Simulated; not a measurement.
Computed with DFT PBE, scalar-relativistic, plane waves, PAW. Settings: cutoff 420 eV, Γ-centred meshes spaced at most about 0.3 Å⁻¹, and about 0.25 Å⁻¹ or finer for metals (2π included), Gaussian smearing. No spin polarisation.

Each guess is relaxed in cell and atoms at zero pressure, on a coarse mesh first where it starts far from rest and then on a converged one. The steps can't lower the symmetry of the start, but it can rise. Energies are static (0 K, no zero-point motion).

Two unrelaxed guesses for Mg₃ZrN:

A.

```xyz
5
Lattice="2.7270 -3.0211 0.0000 2.7270 3.0211 0.0000 0.0000 0.0000 3.8416" Properties=species:S:1:pos:R:3 pbc="T T T"
Mg    0.0000    0.0000    1.9208
Mg    1.3635    1.5105    0.0000
Mg    1.3635   -1.5105    0.0000
Zr    2.7270    0.0000    1.9208
N     0.0000    0.0000    0.0000
```

B.

```xyz
5
Lattice="3.3876 0.0000 0.0000 0.0000 3.3876 0.0000 0.0000 0.0000 6.7021" Properties=species:S:1:pos:R:3 pbc="T T T"
Mg    0.0000    0.0000    0.0000
Mg    1.6938    1.6938    1.4526
Mg    1.6938    1.6938    5.2495
Zr    1.6938    1.6938    3.3511
N     0.0000    0.0000    3.3511
```

Question: Do they relax into the same structure? If not, which is lower?

Answer: No. B ends lower, by 0.45 eV/atom. A: Cmmm at 12.7 Å³/atom → Pm-3m (antiperovskite type) at 17.6 Å³/atom; B: P4/mmm at 15.4 Å³/atom → P4/mmm at 21.6 Å³/atom. Counting Mg or Zr atoms around N (for each partner element, those within 1.25 times its shortest distance or 1.15 times the sum of covalent radii, where it is the nearest in units of that sum or under 1.3), the end of A has N 6 and the end of B has N 4. End of A. Conventional cell: a = 4.447 Å. Mg is surrounded by 2 N at 2.22 Å, 4 Zr at 3.14 Å and 8 Mg at 3.14 Å; around Zr lie 12 Mg at 3.14 Å; N has 6 Mg at 2.22 Å. End of B. Conventional cell: a = 3.101 Å, c = 11.245 Å. Around Mg on a site of symmetry 4/mmm lie 12 Mg at 3.10–3.21 Å; around Zr lie 4 N at 2.19 Å, 4 Zr at 3.10 Å and 2 Mg at 3.27 Å; around N lie 4 Zr at 2.19 Å; 1 more site not described.

Ends held by symmetry can be saddle points. Neither end is the lowest form computed: that has space group P4/nmm (No. 129) and lies 0.31 eV/atom below the better end. Some candidate types were left out of the draw beforehand, so a known form may be missing.
